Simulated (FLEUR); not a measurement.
# 1 ML Co on Mo(110), 1 substrate layers: from one collinear state to anisotropy, exchange couplings and Dzyaloshinskii–Moriya interaction

Aim: the anisotropy, exchange couplings and Dzyaloshinskii–Moriya interaction of 1 ML Co on Mo(110), 1 substrate layers from single passes in the potential of one collinear state.

Method: LDA (VWN); all-electron FLAPW film, Dirac cores, scalar-relativistic bands, in FLEUR MaX-R8.1.

### 1. Set-up

The cell holds 2 atoms: 1 Mo and 1 Co. Its edges and angles: a = 2.725 Å, b = 2.725 Å, c = 16.086 Å, α = 90.0°, β = 90.0°, γ = 109.5°. Pseudomorphic film on a typed substrate lattice, hard-sphere layer spacings, unrelaxed. Vacuum lies along c.

Structure file:

```cif
data_structure
_symmetry_space_group_name_H-M 'P 1'
_symmetry_Int_Tables_number 1
_cell_length_a 2.7252
_cell_length_b 2.7252
_cell_length_c 16.0857
_cell_angle_alpha 90.000
_cell_angle_beta 90.000
_cell_angle_gamma 109.471
_cell_volume 112.63
loop_
_atom_site_label
_atom_site_type_symbol
_atom_site_fract_x
_atom_site_fract_y
_atom_site_fract_z
_atom_site_occupancy
Mo1 Mo 0.00000 0.00000 0.43517 1
Co2 Co 0.50000 0.50000 0.56483 1
```

### 2. Self-consistent state

The force theorems are single passes in this state's potential, so it has to be converged first.

No symmetry is used, so that later steps may turn the spins freely; k and −k are joined. FLEUR takes the sheet as a true film: the images along c are dropped, heights are typed in bohr, and the vacuum on both sides is semi-infinite. inpgen writes inp.xml from crystal.txt; cutoffs, mixing, functional, smearing and local orbitals are then set in the file. The k list scf (kpts.xml, not shown) is a Γ-centred 12×12×1 mesh; where the ranks do not divide the number of points, some are split in two of half the weight.

Input file inp.xml:

```
<?xml version="1.0" encoding="UTF-8" standalone="no"?>
<fleurInput fleurInputVersion="0.39">
   <comment>
      CoMo
   </comment>
   <calculationSetup>
      <cutoffs Kmax="3.6" Gmax="9.0" GmaxXC="9.0" numbands="0"/>
      <scfLoop itmax="120" minDistance="0.00002" maxIterBroyd="15" imix="Anderson" alpha="0.03" precondParam="0.0" spinf="2.0" sdNocoIR="T"/>
      <coreElectrons ctail="F" frcor="F" kcrel="0" coretail_lmax="0"/>
      <xcFunctional name="vwn" relativisticCorrections="F"/>
      <magnetism jspins="2" l_noco="F" l_ss="F">
         <qss>0.0 0.0 0.0</qss>
         <mtNocoParams l_mperp="F" l_mtNocoPot="F" l_relaxSQA="F" mag_mixing_scheme="0" mix_RelaxWeightOffD="1.0" l_constrained="F" mix_constr="1.0"/>
         <sourceFreeMag l_sourceFree="F" l_scaleMag="F" mag_scale="1.0"/>
      </magnetism>
      <soc l_soc="F" theta="0.0" phi="0.0" spav="F"/>
      <expertModes spex="0" secvar="F"/>
      <geometryOptimization l_f="F" forcealpha="1.0" forcemix="BFGS" epsdisp="0.00001" epsforce="0.00001"/>
      <ldaU l_linMix="F" mixParam="0.05" spinf="1.0"/>
   </calculationSetup>
   <cell>
      <bzIntegration valenceElectrons="31.0" mode="hist" fermiSmearingEnergy="0.00293995">
         <kPointListSelection listName="scf"/>
         <xi:include xmlns:xi="http://www.w3.org/2001/XInclude" href="kpts.xml"> </xi:include>
      </bzIntegration>
      <xi:include xmlns:xi="http://www.w3.org/2001/XInclude" href="sym.xml"> </xi:include>
      <filmLattice scale="1.0" dVac="9.44" dTilda="11.94">
         <bravaisMatrixFilm>
            <row-1>    2.9733234303375089    -4.2049146375230668</row-1>
            <row-2>    2.9733234303375089     4.2049146375230668</row-2>
         </bravaisMatrixFilm>
         <vacuumEnergyParameters vacuum="1" spinUp="-.25" spinDown="-.25"/>
         <vacuumEnergyParameters vacuum="2" spinUp="-.25" spinDown="-.25"/>
      </filmLattice>
   </cell>
   <atomSpecies>
      <species name="Molybdenum (Mo)" element="Mo" atomicNumber="42">
         <mtSphere radius="2.35" gridPoints="777" logIncrement="0.016"/>
         <atomicCutoffs lmax="6" lnonsphr="6"/>
         <electronConfig flipSpins="F">
            <coreConfig>(1s1/2) (2s1/2) (2p1/2) (2p3/2) (3s1/2) (3p1/2) (3p3/2) (3d3/2) (3d5/2)</coreConfig>
            <valenceConfig>(4s1/2) (4p1/2) (4p3/2) (5s1/2) (4d3/2) (4d5/2)</valenceConfig>
            <stateOccupation state="(5s1/2)" spinUp="0.500000" spinDown="0.500000"/>
            <stateOccupation state="(4d3/2)" spinUp="1.000000" spinDown="1.000000"/>
            <stateOccupation state="(4d5/2)" spinUp="1.500000" spinDown="1.500000"/>
         </electronConfig>
         <energyParameters s="5" p="5" d="4" f="4"/>
         <lo type="SCLO" l="0" n="4" eDeriv="0"/>
         <lo type="SCLO" l="1" n="4" eDeriv="0"/>
      </species>
      <species name="Cobalt (Co2.000" element="Co" atomicNumber="27">
         <mtSphere radius="2.35" gridPoints="777" logIncrement="0.016"/>
         <atomicCutoffs lmax="6" lnonsphr="6"/>
         <electronConfig flipSpins="F">
            <coreConfig>(1s1/2) (2s1/2) (2p1/2) (2p3/2)</coreConfig>
            <valenceConfig>(3s1/2) (3p1/2) (3p3/2) (4s1/2) (3d3/2) (3d5/2)</valenceConfig>
            <stateOccupation state="(3d3/2)" spinUp="1.5" spinDown="1.3"/>
            <stateOccupation state="(3d5/2)" spinUp="3.0" spinDown="1.2"/>
         </electronConfig>
         <energyParameters s="4" p="4" d="3" f="4"/>
         <lo type="SCLO" l="0" n="3" eDeriv="0"/>
         <lo type="SCLO" l="1" n="3" eDeriv="0"/>
      </species>
   </atomSpecies>
   <atomGroups>
      <atomGroup species="Molybdenum (Mo)">
         <filmPos label="                   1">.0000000000 .0000000000 -1.9707044550</filmPos>
         <force calculate="T" relaxXYZ="TTT"/>
         <nocoParams  alpha="0.0" beta="0.0"/>
      </atomGroup>
      <atomGroup species="Cobalt (Co2.000">
         <filmPos label="                   2">1.000/2.000 1.000/2.000 1.9707044550</filmPos>
         <force calculate="T" relaxXYZ="TTT"/>
         <nocoParams  alpha="0.0" beta="0.0"/>
      </atomGroup>
   </atomGroups>
   <output dos="F" band="F" slice="F">
      <bandDOS minEnergy="-.5*Htr" maxEnergy="0.5*Htr" sigma="0.015" storeEVData="T"/>
      <plotting iplot="0" polar="F">
         <plot TwoD="T" vec1="  1.0  0.0  0.0" vec2="  0.0  1.0  0.0" vec3="  0.0  0.0  1.0" zero="  0.0  0.0 -0.5" file="plot"/>
      </plotting>
      <moessbauerParams electricFieldGradient="F" isomerShift="F" coreHyperfine="F" valenceHyperfine="F"/>
   </output>
</fleurInput>
```

Input file crystal.txt:

```
CoMo
&input film=T cartesian=F /
1.57341500000  -2.22514500000  0.00000000000
1.57341500000  2.22514500000  0.00000000000
0.00000000000  0.00000000000  1.00000000000
1.8897261246
1.0 1.0 1.0

2
42 0.00000000000  0.00000000000  -1.97070445505
27 0.50000000000  0.50000000000  1.97070445505 : 2.000

&kpt div1=12 div2=12 div3=1 gamma=T /
```

Started as:

```sh
> OMP_NUM_THREADS=1 inpgen -f crystal.txt -nosym -noco > inpgen.log  # inp.xml is then edited as shown
> OMP_NUM_THREADS=1 mpirun -n 2 fleur_MPI > fleur.log
```

Log:

```text
Welcome to FLEUR        (www.flapw.de)
      MaX-Release 8.1          (www.max-centre.eu)

 ========== k-point set info ==========
 Selected k-point list: scf
 k-point list type: mesh
 0 x 0 x 0
 Number of k points: 74

 ------------Calculation Setup---------------------------
 Number of MPI-tasks      :            2
 Number of PE/node        :            2
 Number of OMP-threads    :            1
 k-points in parallel     :            2
 pe's per k-point         :            1
 No of k-point loops      :           37
 Eigenvalue solver        :       lapack
 Number of basis functions:          257
 Approximate size of matrices (H+S) per k-point:         0.002 GB
 --------------------------------------------------------
 Iteration:     1   Distance:      37.45266872 me/bohr^3
 Iteration:     2   Distance:      14.15838745 me/bohr^3
 Iteration:     3   Distance:      15.34139373 me/bohr^3
 Iteration:     4   Distance:      13.69975081 me/bohr^3
 Iteration:     5   Distance:       9.93762321 me/bohr^3
 Iteration:     6   Distance:       9.69478570 me/bohr^3
 Iteration:     7   Distance:       4.21502394 me/bohr^3
 Iteration:     8   Distance:       4.80008684 me/bohr^3
 Iteration:     9   Distance:       1.70455715 me/bohr^3
 Iteration:    10   Distance:       1.42026636 me/bohr^3
[... 15 iterations left out ...]
 Iteration:    26   Distance:       0.00121193 me/bohr^3
 Iteration:    27   Distance:       0.00096715 me/bohr^3
 Iteration:    28   Distance:       0.00013854 me/bohr^3
 Iteration:    29   Distance:       0.00012108 me/bohr^3
 Iteration:    30   Distance:       0.00013863 me/bohr^3
 Iteration:    31   Distance:       0.00012697 me/bohr^3
 Iteration:    32   Distance:       0.00012934 me/bohr^3
 Iteration:    33   Distance:       0.00007659 me/bohr^3
 Iteration:    34   Distance:       0.00003423 me/bohr^3
 Iteration:    35   Distance:       0.00001819 me/bohr^3

 ********************************************************************
 Run finished successfully
 Stop message:
   all done
 ********************************************************************

--- out.xml (last complete iteration) ---
<iteration numberForCurrentRun="   35" overallNumber="   35">
         [... left out ...]
         <bandgap value="0.0000000000" units="eV"/>
         <sumValenceSingleParticleEnergies value="-38.2347791542" units="Htr"/>
         <FermiEnergy value="-0.1716632328" units="Htr"/>
         <valenceDensity>
            <mtCharges spin="1">
               <mtCharge atomType="1" total="5.8174835" s="1.1149036" p="3.0139020" d="1.6745391" f="0.0116537"/>
               <mtCharge atomType="2" total="8.7533879" s="1.2041562" p="3.1236754" d="4.4175002" f="0.0062788"/>
            </mtCharges>
            <mtCharges spin="2">
               <mtCharge atomType="1" total="5.8257286" s="1.1184104" p="3.0198547" d="1.6733285" f="0.0118367"/>
               <mtCharge atomType="2" total="7.1233997" s="1.1994161" p="3.1292968" d="2.7865026" f="0.0065064"/>
            </mtCharges>
            <spinDependentCharge spin="1" total="16.3020236" interstitial="1.5829769" mtSpheres="14.5708714" vacuum1="0.0420522" vacuum2="0.1061231"/>
            <spinDependentCharge spin="2" total="14.6979767" interstitial="1.6204577" mtSpheres="12.9491282" vacuum1="0.0463900" vacuum2="0.0820008"/>
            <totalCharge value="31.0000002424"/>
         </valenceDensity>
         [... left out ...]
         <allElectronCharges>
            <spinDependentCharge spin="1" total="35.3020236" interstitial="1.5829780" mtSpheres="33.5708703" vacuum1="0.0420522" vacuum2="0.1061231"/>
            <spinDependentCharge spin="2" total="33.6979767" interstitial="1.6204588" mtSpheres="31.9491271" vacuum1="0.0463900" vacuum2="0.0820008"/>
            <totalCharge value="69.0000002428"/>
         </allElectronCharges>
         <magneticMomentsInMTSpheres units="muBohr">
            <globalMagMoment atomType="1" vec="0.00000   0.00000  -0.00825"/>
            <localMagMoment atomType="1" vec="0.00000   0.00000  -0.00825"/>
            <globalMagMoment atomType="2" vec="0.00000   0.00000   1.62999"/>
            <localMagMoment atomType="2" vec="0.00000   0.00000   1.62999"/>
         </magneticMomentsInMTSpheres>
         <moessbauerParams unitsHFF="kG" unitsIS="e/bohr^3" unitsEFG="Htr/bohr^2">
         </moessbauerParams>
         <totalEnergy value="    -5436.4834601837" units="Htr">
            <sumOfEigenvalues value="    -3241.8978820629">
               <coreElectrons value="-3203.6631029086"/>
               <valenceElectrons value="-38.2347791542"/>
            </sumOfEigenvalues>
            <densityCoulombPotentialIntegral value="-8611.1950095852"/>
            <densityEffectivePotentialIntegral value="-8845.4998334261"/>
            <chargeDenXCDenIntegral value="-176.8399617525"/>
            <FockExchangeEnergyValence value="0.0000000000"/>
            <FockExchangeEnergyCore value="0.0000000000"/>
            <atomTypeDependentContributions atomType="1">
               <electronNucleiInteractionDifferentMTs value="4872.4486743423"/>
               <MadelungTerm value="-15.2502806126"/>
            </atomTypeDependentContributions>
            <atomTypeDependentContributions atomType="2">
               <electronNucleiInteractionDifferentMTs value="1665.4840011690"/>
               <MadelungTerm value="-4.4649888780"/>
            </atomTypeDependentContributions>
            <tkbTimesEntropy value="0.0028565647"/>
            <freeEnergy value="-5436.4863167484"/>
            <extrapolationTo0K value="-5436.4848884661"/>
         </totalEnergy>
         <densityConvergence units="me/bohr^3">
            <chargeDensity spin="1" distance="0.0000077142"/>
            <chargeDensity spin="2" distance="0.0000162403"/>
            <overallChargeDensity distance="0.0000181938"/>
            <spinDensity distance="0.0000177623"/>
         </densityConvergence>
      </iteration>
```

Run time: 2.8 min. Hardware: 2 MPI ranks of Arm Neoverse N1, shared host; peak memory 0.34 GiB.

Read from the output:

```yaml
free_energy: -147934.3290 eV
program_s_band_gap_on_this_mesh_in_a_metal_only_a_level_spacing: 0 eV
magnetization: 1.604 μB
final_state: ferromagnetic
largest_moment: 1.630 μB
```

After 35 cycles the largest moment stands at 1.63 μB.

### 3. Anisotropy by the force theorem, rung 1

Anisotropy is a small difference, so it is taken from sums over occupied states at a frozen potential, where most errors cancel.

One pass with spin–orbit coupling for each direction, from the saved density. The k list mae (kpts.xml, not shown) is a Γ-centred 7×7×1 mesh.

inp.xml, as its differences from that of step 2:

```diff
@@ -6,4 +6,4 @@
    <calculationSetup>
-      <cutoffs Kmax="3.6" Gmax="9.0" GmaxXC="9.0" numbands="0"/>
-      <scfLoop itmax="120" minDistance="0.00002" maxIterBroyd="15" imix="Anderson" alpha="0.03" precondParam="0.0" spinf="2.0" sdNocoIR="T"/>
+      <cutoffs Kmax="3.6" Gmax="9.0" GmaxXC="9.0" numbands="39"/>
+      <scfLoop itmax="1" minDistance="0.00002" maxIterBroyd="15" imix="Anderson" alpha="0.03" precondParam="0.0" spinf="2.0" sdNocoIR="T"/>
       <coreElectrons ctail="F" frcor="F" kcrel="0" coretail_lmax="0"/>
@@ -15,3 +15,3 @@
       </magnetism>
-      <soc l_soc="F" theta="0.0" phi="0.0" spav="F"/>
+      <soc l_soc="T" theta="0.0" phi="0.0" spav="F"/>
       <expertModes spex="0" secvar="F"/>
@@ -22,3 +22,3 @@
       <bzIntegration valenceElectrons="31.0" mode="hist" fermiSmearingEnergy="0.00293995">
-         <kPointListSelection listName="scf"/>
+         <kPointListSelection listName="mae"/>
          <xi:include xmlns:xi="http://www.w3.org/2001/XInclude" href="kpts.xml"> </xi:include>
@@ -83,2 +83,5 @@
    </output>
+   <forceTheorem>
+      <MAE theta="0.0 1.5707963 1.5707963" phi="0.0 0.0 1.5707963"/>
+   </forceTheorem>
 </fleurInput>
```

Started as:

```sh
> OMP_NUM_THREADS=1 mpirun -n 2 fleur_MPI -warn_only > fleur.log
```

Log:

```text
[banner, memory and clock lines left out]
Welcome to FLEUR        (www.flapw.de)
      MaX-Release 8.1          (www.max-centre.eu)
 numbands is too small. Setting parameter to default value.
 changed numbands (input%neig) to           48
 numbands is too small. Setting parameter to default value.
 changed numbands (input%neig) to           48

 ========== k-point set info ==========
 Selected k-point list: mae
 k-point list type: mesh
 0 x 0 x 0
 Number of k points: 50

 [... set-up left out ...]
 ********************************************************************
 Run finished successfully
 Stop message:
   Forcetheorem MAE
 ********************************************************************

--- out.xml (force theorem) ---
<Forcetheorem_MAE Angles="3" units="Htr">
            <Angle theta="0.0000000" phi="0.0000000" ev-sum="-38.236136020"/>
            <Angle theta="1.5707963" phi="0.0000000" ev-sum="-38.236156474"/>
            <Angle theta="1.5707963" phi="1.5707963" ev-sum="-38.236161492"/>
         </Forcetheorem_MAE>
```

It took 11 s on 2 MPI ranks; peak memory 0.18 GiB; 21 s of CPU time.

Anisotropy energies, by row:

```
axis  x  y  z  band energy less the first axis' (meV a cell)
   z  0  0  1                                              0
   x  1  0  0                                        -0.5566
   y  0  1  0                                        -0.6931
```

Shape anisotropy is not in these numbers.

### 4. Anisotropy by the force theorem, rung 2

A second rung shows how far the first can be trusted.

The k list mae (kpts.xml, not shown) is a Γ-centred 25×25×1 mesh.

inp.xml is that of step 3.

Log:

```text
[banner, memory and clock lines left out]
Welcome to FLEUR        (www.flapw.de)
      MaX-Release 8.1          (www.max-centre.eu)
 numbands is too small. Setting parameter to default value.
 changed numbands (input%neig) to           48
 numbands is too small. Setting parameter to default value.
 changed numbands (input%neig) to           48

 ========== k-point set info ==========
 Selected k-point list: mae
 k-point list type: mesh
 0 x 0 x 0
 Number of k points: 626

 [... set-up left out ...]
 ********************************************************************
 Run finished successfully
 Stop message:
   Forcetheorem MAE
 ********************************************************************

--- out.xml (force theorem) ---
<Forcetheorem_MAE Angles="3" units="Htr">
            <Angle theta="0.0000000" phi="0.0000000" ev-sum="-38.237629849"/>
            <Angle theta="1.5707963" phi="0.0000000" ev-sum="-38.237656370"/>
            <Angle theta="1.5707963" phi="1.5707963" ev-sum="-38.237652964"/>
         </Forcetheorem_MAE>
```

The job ended after 2 min (2 MPI ranks; peak memory 0.62 GiB).

Anisotropy energies, by row:

```
axis  x  y  z  band energy less the first axis' (meV a cell)
   z  0  0  1                                              0
   x  1  0  0                                        -0.7217
   y  0  1  0                                         -0.629
```

(Continued in part 2 of 3.)

[Logs and program files are shortened in this print: banners, set-up blocks, solver, clock and traceback lines can be left out without a mark of their own.]

[Logs are printed without paths, hosts, clocks, repeated set-up lines and the standing remarks that a program may print on its own settings, such as how far it seeks lower states.]

[Hosts, paths, dates, database ids (printed as entryN), source tags and the programs' standing remarks are cut or masked in the printed files.]

[Where a cell is said to come from a database of computed structures, the database is the Materials Project.]
